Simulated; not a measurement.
All numbers below come from an electronic-structure code, DFT PBE, scalar-relativistic, plane waves, PAW. All cells share a 420 eV cutoff and Γ-centred k meshes spaced about 0.3 Å⁻¹ or finer (0.25 for metals, 2π included). No spin polarisation.

Relaxed structures of Os₃Au, with energies over the first row. Coordination counts all near atoms (those within 1.25 times the shortest distance at each site).

```json
{"#": "1", "form": "P4/mmm", "sites": "Os 2h, 1a; Au 1b", "V (Å³/atom)": "15.1", "coordination": "Os 12, Au 12", "ΔE (meV/atom)": "0"}
{"#": "2", "form": "Cu3Au (L1_2) type, Pm-3m", "sites": "Os 3c; Au 1a", "V (Å³/atom)": "15.0", "coordination": "Os 12, Au 12", "ΔE (meV/atom)": "286"}
```

A further structure, relaxed alike:

```yaml
crystal:
  lattice:
    - [2.76760, 0.00000, 0.00000]
    - [0.00000, 3.89629, 0.00000]
    - [0.00000, 0.00000, 5.61524]
  atoms:
    - { symbol: Os, position: [0.00000, 0.00000, 0.50000] }
    - { symbol: Os, position: [0.50000, 0.50000, 0.72875] }
    - { symbol: Os, position: [0.50000, 0.50000, 0.27125] }
    - { symbol: Au, position: [0.00000, 0.00000, 0.00000] }
```

Q: Where does it fall in the ranking, and at what energy?

A: It falls between rows 1 and 2, 64 meV/atom above row 1, with space group Pmmm (No. 47) and 15.1 Å³/atom. Counting all near atoms, this cell and row 1 both have Os 12, Au 12. Around Os on a site of symmetry mmm lie 10 Os at 2.71–2.77 Å and 2 Au at 2.81 Å; Os on a site of symmetry mm2 has 7 Os at 2.57–2.77 Å, 4 Au at 2.83 Å and 1 Os at 3.05 Å; around Au lie 2 Au at 2.77 Å and 10 Os at 2.81–2.83 Å.

Even the lowest cell shown lies +0.41 eV/atom against the elements' standard structures at this level. Spin–orbit coupling, which can matter for Au and Os, is left out. A magnetic state wasn't ruled out in cells without spin, among them Pm-3m. Trial moments fell under 0.15 μB along the way in P4/mmm and Pmmm; another start might hold them. With atoms moved at random, row 1 came back. Row 2 and the further cell had no clear such test and can be saddle points. Some candidate types were left out of the draw beforehand, so a known form may be missing.

Wall times, where recorded: PBE single point (3 runs, 4 atoms), 5.7 to 16 s each on one thread; PBE cell relaxation (3 runs, 4 atoms), 29 s to 1.8 min each on one thread; PBE phonon run, 30 min on 3 threads. They ran on Arm Neoverse V2. Launch command of the longest: `dft run input.yaml --threads 3 --pin off --max-ram 7680MiB --backend cpu --events-out ev --progress --plain --runs-dir out`. Each time covers all that its run computed. The hosts were shared, so the times are rough. The program was a development build.
